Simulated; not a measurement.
# KMnAs, a known structure type with other elements, at an estimated volume

```xyz
6
Lattice="4.2574 0.0000 0.0000 0.0000 4.2574 0.0000 0.0000 0.0000 7.6573" Properties=species:S:1:pos:R:3 pbc="T T T"
K     0.0000    2.1287    4.9313
K     2.1287    0.0000    2.7260
As    0.0000    2.1287    1.3936
As    2.1287    0.0000    6.2637
Mn    0.0000    0.0000    0.0000
Mn    2.1287    2.1287    0.0000
```

The numbers come from plane-wave PAW DFT: r2SCAN, no spin polarisation, 500 eV, 8×8×5 Γ-centred k points, fermi-dirac occupations (width 0.1 eV). Nothing was relaxed.

- Formation energy: 0.07 eV an atom against the elements' usual phases (free molecules for gases, crystals otherwise, with no correction for O₂ or N₂), so at this geometry it isn't bound against them. Relaxing would lower it.
- Forces: The largest is on As3 (and as large on other atoms): 1.74 eV/Å, components (0.00, 0.00, -1.74). It makes 57° with the line to a nearest neighbour, Mn5 at 2.54 Å.
- At the Fermi level: It is a metal, with about 8.7 states/eV a cell as the mean within 0.25 eV of the Fermi level, mostly Mn d (92 %).
- Contacts: As–Mn at 2.54 Å: least valence density 0.38 e/Å³ and ELF 0.41 there. K–As at 3.29 Å: least valence density 0.08 e/Å³ and ELF 0.04 there. K–Mn at 3.46 Å: least valence density 0.06 e/Å³ and ELF 0.05 there. These are pseudo-fields; inside the PAW spheres they differ from the all-electron ones.
- Charges: Bader charges in e: K +0.73, Mn +0.46, As -1.19. In the mean K gives up most and As takes most.
- Stress: The pressure is -8.1 GPa (compression positive), so with the atoms held at these fractions the cell would first shrink; the forces are large, so a full relaxation may end otherwise. The principal stresses -9.8, -9.8, -4.7 GPa differ, so its shape would change too.

Origin: a known structure type with other elements, at an estimated volume, so it need not be a known compound. Caveats: no spin polarisation, so a magnetic state may lie lower; atoms or cell far from equilibrium.

The run behind this (6 atoms in its input) needed 79 s on one thread (processor not recorded). The program was a development build.
